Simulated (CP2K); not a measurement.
# TiAs under changes of volume

One of the cells (23.927 Å³/atom); the others are scaled copies at fixed shape and fractional positions:

```xyz
2
Lattice="4.0752 0.0000 0.0000 2.0376 3.5292 0.0000 2.0376 1.1764 3.3274" Properties=species:S:1:pos:R:3 pbc="T T T"
Ti    0.0000    0.0000    0.0000
As    6.1127    3.5292    2.4955
```

The cell was built by a generator and needn't be a form met in nature.

```yaml
Program: CP2K 2026.2
Functional: PBEsol
Potentials_or_basis: POTENTIAL_UZH Ti GTH-PBE-q12, As GTH-PBE-q5; TZVP-MOLOPT-PBE-GTH basis
Density_cutoff: 6123 eV
k_mesh: 8 × 8 × 8
Occupations: fermi-dirac, width 0.05 eV
Spin: no spin polarisation
```

| volume (Å³/atom) | energy over the lowest point (meV/atom) | pressure (GPa) |
| --- | --- | --- |
| 22.491 | 10.74 | 3.7 |
| 22.970 | 2.70 | 1.8 |
| 23.448 | 0.00 | 0.1 |
| 23.927 | 2.12 | -1.4 |
| 24.405 | ? | ? |
| 24.884 | 18.98 | -4.1 |
| 25.363 | 32.91 | -5.2 |

**Question.** What does the run at 24.405 Å³/atom give?

**Answer.** Energy over the lowest point 8.58 meV/atom; pressure -2.8 GPa.

Worked out: A Birch-Murnaghan fit of order 3 (a polynomial in V^(-2/3)) to the other rows has its minimum at 23.47 Å³/atom with B0 = V·E''(V) = 79 GPa and B' = 4.1. It gives 8.58 meV/atom at 24.405 Å³/atom, against the run's 8.58, and -dE/dV = -2.8 GPa, against -2.8.

Energies are extrapolated to zero smearing.

Caveats: the potentials were made for another functional, which shifts forces and pressure; the basis of atomic orbitals isn't converged, which shifts pressures, moduli and gaps.

Timing: 7 timed runs behind this (PBEsol single point; inputs of 2 atoms) took 20 to 35 s of wall time each (median 22 s), on one thread of Arm Neoverse V2. Launch command: `OMP_NUM_THREADS=1 cp2k.psmp -i tias_eos.inp -o tias_eos.out`. The hosts were shared with other jobs.
